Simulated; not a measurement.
# BeH2: stable or not

The cell was found from a structure generator's guess, not taken from experiment.

Computed with DFT PBE, scalar-relativistic, plane waves, PAW. Cutoff 420 eV, Γ-centred 6×6×6 mesh (12-atom cell), Gaussian smearing of 0.02 eV, no spin polarisation.

```cif
data_structure
_symmetry_space_group_name_H-M 'P 1'
_symmetry_Int_Tables_number 1
_cell_length_a 5.9569
_cell_length_b 5.9569
_cell_length_c 4.1243
_cell_angle_alpha 103.483
_cell_angle_beta 103.483
_cell_angle_gamma 114.642
_cell_volume 119.98
loop_
_atom_site_label
_atom_site_type_symbol
_atom_site_fract_x
_atom_site_fract_y
_atom_site_fract_z
_atom_site_occupancy
Be1 Be 0.81760 0.43738 0.80114 1
Be2 Be 0.04652 0.95348 0.00000 1
Be3 Be 0.56262 0.18240 0.19886 1
Be4 Be 0.89588 0.10412 0.50000 1
H1 H 0.96403 0.70554 0.04942 1
H2 H 0.60578 0.39422 0.50000 1
H3 H 0.71432 0.28568 0.00000 1
H4 H 0.01835 0.37806 0.73526 1
H5 H 0.29446 0.03597 0.95058 1
H6 H 0.86006 0.91890 0.67718 1
H7 H 0.08110 0.13994 0.32282 1
H8 H 0.62194 0.98165 0.26474 1
```

Formation energies are uncorrected and refer to the elements' standard structures at the same level (H₂ as a molecule).

Question: These tests were run: energy against the elements; phonons on a 1×1×2 q mesh. What do they show?

Answer:

```json
{"test": "energy against the elements", "result": "−0.048 eV/atom"}
{"test": "phonons on a 1×1×2 q mesh", "result": "imaginary modes down to 105i cm⁻¹"}
```

It fails one test: phonons on a 1×1×2 q mesh. So it isn't even a local minimum.

With hydrogen, zero-point motion can shift formation energies by some tens of meV/atom. The run for the phonons used a 6×6×6 k mesh. Another cell of BeH2 relaxed alike, in Cc, lies 16 meV/atom lower, so this cell isn't the stable form at this level.

Wall-clock times, where recorded: PBE single point (12 atoms), 7.3 s; PBE cell relaxation (3 runs, 12 to 18 atoms), 60 to 81 s each; PBE phonon run, 14 min. They ran on one thread of Arm Neoverse V1 or Arm Neoverse V2. Launch command: `dft run input.yaml --threads 1 --pin off --max-ram 2560MiB --backend cpu --events-out ev --progress --plain --runs-dir out`. Each time covers all that its run computed. The hosts were shared, so the times are rough. The program was a development build.
